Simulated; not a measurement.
# A free layer of BiSb

One table from this session's results is given with a row withheld; the runs are named, their logs left out.

Computed with an electronic-structure code (DFT PBE+D3(BJ), scalar-relativistic, plane waves, PAW, unless a step's input says otherwise).

## The structure to begin with

Symmetry: P3m1, No. 156, trigonal system. Conventional cell: a = 4.181 Å, b = 4.181 Å, c = 28.000 Å, α = 90.00°, β = 90.00°, γ = 120.00°. Sb (site symmetry 3m) is surrounded by 3 Bi at 2.95 Å. Bi (site symmetry 3m) has 3 Sb at 2.95 Å as nearest neighbours.

As a file:

```xyz
2
Lattice="4.1806 0.0000 0.0000 -2.0903 3.6205 0.0000 0.0000 0.0000 28.0000" Properties=species:S:1:pos:R:3 pbc="T T T"
Sb    0.0000    2.4137   14.8492
Bi    2.0903    1.2068   13.1508
```

The sheet was relaxed beforehand at this level: -18881.2860 eV a cell, gap on the mesh 1.01 eV, ionisation potential 4.64 eV (top face), 4.07 eV (bottom face), electron affinity 3.63 eV (top face), 3.06 eV (bottom face).

The first run:

input.yaml

```yaml
crystal:
  lattice:
    - [4.2642628782, 0.0, 0.0]
    - [-2.1321314391, 3.692959981, 0.0]
    - [0.0, 0.0, 28.0]
  atoms:
    - { symbol: Sb, position: [0.3333333333, 0.6666666667, 0.5303271532] }
    - { symbol: Bi, position: [0.6666666667, 0.3333333333, 0.4696728468] }
  periodic: [true, true, false]
basis:
  ecutwfc: 420
kpoints:
  mp_grid: { grid: [9, 9, 1] }
  band_path:
    path:
      - [0, 0, 0]
      - [0.5, 0, 0]
      - [0.333333333333, 0.333333333333, 0]
      - [0, 0, 0]
    npoints: 8
hamiltonian:
  xc: pbe
  dispersion: d3bj
scf:
  occupations: { method: gaussian, width: 0.02 }
output:
  forces: true
  stress: true
  eigenvalues: true
relax:
  adjacent_minimum: "off"
  f_tol: 0.01
  max_steps: 40
```

Among the steps run: +2 % Biaxial strain; Biaxial strain: -2 %; +4 % Biaxial strain; Biaxial strain: -4 %; Biaxial strain: +7 %.

One of the session's tables, all rows but one given; the rest of the session is left out.

It belongs to the step «The sheet under biaxial strain». 

| strain (%) | energy (meV/cell) | thickness (Å) |
| --- | --- | --- |
| -4 | 59.0 | 1.765 |
| -2 | 13.9 | 1.731 |
| 0 | 0.0 | 1.698 |
| +2 | 13.4 | 1.666 |
| +4 | ? | ? |
| +7 | 147.1 | 1.589 |

Estimate the missing values for strain (%) = +4.

Worked estimate for «energy (meV/cell)». A straight line through the neighbours (2, 13.4) and (7, 147.1) gives 13.4 + (147.1 − 13.4) × (4 − 2) / (7 − 2) = 66.9; a parabola fitted to 3 rows on both sides gives 49.7.

The run gave: energy (meV/cell): 51.1; thickness (Å): 1.635. In «energy (meV/cell)» the line misses by +15.8 and the parabola by -1.4.

To keep in mind: Warnings in the runs' records: stress scf threshold loose.

Run times: 8 of the runs behind this (inputs of 2 atoms) took 91 s to 2.3 min of wall time each (median 1.8 min), on one thread (processor not recorded). For example: PBE+D3(BJ) relaxation (5 runs), 91 s to 2.3 min each; PBE+D3(BJ) cell relaxation, 1.9 min; PBE+D3(BJ) single point, 2 min. Each time covers all that its run computed. The program was a development build.
